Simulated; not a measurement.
All numbers below come from an electronic-structure code, DFT PBE, scalar-relativistic, plane waves, PAW. Settings: cutoff 420 eV, Γ-centred meshes spaced at most about 0.3 Å⁻¹, and about 0.25 Å⁻¹ or finer for metals (2π included), Gaussian smearing. No spin polarisation.

These are static total energies at zero pressure.

Task: Order these relaxed structures of ZnCd₂S₃ by energy, lowest first, with the energy over the lowest of them.
A. Space group P6_3mc (No. 186), hexagonal, a = 4.068 Å, c = 20.103 Å. Zn is surrounded by 4 S at 2.35–2.45 Å; Cd on its first site has 4 S at 2.53–2.55 Å; Cd on its second site has 4 S at 2.54–2.56 Å; around S on its first site lie 4 Cd at 2.54–2.55 Å; 2 more sites not described.
B. Space group Cmmm (No. 65), orthorhombic, a = 6.555 Å, b = 11.731 Å, c = 3.711 Å. Around Zn lie 2 Zn at 3.71 Å, 8 S at 3.74–3.77 Å, 8 Cd at 3.84 Å and 2 S at 4.07 Å (long against covalent radii, as for large ions); around Cd lie 4 S at 2.72 Å, 2 Cd at 3.28 Å, 2 S at 3.36 Å, 2 Cd at 3.71 Å and 4 Zn at 3.84 Å; around S on a site of symmetry m2m lie 2 S at 2.58 Å, 4 Cd at 2.72 Å, 3 S at 3.60–3.71 Å, 2 Zn at 3.74 Å, 2 S at 3.98 Å and 1 Zn at 4.07 Å; around S on a site of symmetry mmm lie 4 S at 2.58 Å, 4 Cd at 3.36 Å, 2 S at 3.71 Å and 4 Zn at 3.77 Å.
C. Space group I-4m2 (No. 119), tetragonal, a = 4.055 Å, c = 17.464 Å. Zn is surrounded by 4 S at 2.39 Å; Cd has 4 S at 2.55 Å; around S on a site of symmetry -4m2 lie 4 Cd at 2.55 Å; S on a site of symmetry 2mm has 2 Zn at 2.39 Å and 2 Cd at 2.55 Å.
D. Space group P4mm (No. 99), tetragonal, a = 4.855 Å, c = 6.458 Å. Around Zn lie 5 S at 2.44–2.47 Å; around Cd lie 1 S at 2.42 Å and 2 S at 2.67 Å; S on a site of symmetry 2mm has 1 Cd at 2.42 Å and 2 Zn at 2.47 Å; around S on a site of symmetry 4mm lie 1 Zn at 2.44 Å and 4 Cd at 2.67 Å.

Result: C (0 meV/atom), A (12 meV/atom), D (558 meV/atom), B (962 meV/atom). Counting S atoms around Cd and Zn (those within 1.25 times the shortest such distance or 1.15 times the sum of covalent radii, 1.27 where that leaves under three; a plus sign parts nearer from farther groups; the shortest distance is added where it exceeds 1.18 times the sum of covalent radii): C has Zn 4, Cd 4; A has Zn 4, Cd 4; D has Zn 5, Cd 1+2; B has Zn 10 from 3.7 Å, Cd 4+2. All come from invented guesses. Shaken at random and relaxed again, A came back. The lowest form computed isn't among them: it has Zn and Cd ordered on wurtzite sites, space group Cmc2_1 (No. 36), 23.9 Å³/atom and lies 11 meV/atom below the best shown.

The k mesh leaves some 4 meV/atom of noise in the energy of each metallic cell. Cells without such a test can be saddle points. Some types were kept out of the candidates beforehand, so the set may lack a known form.
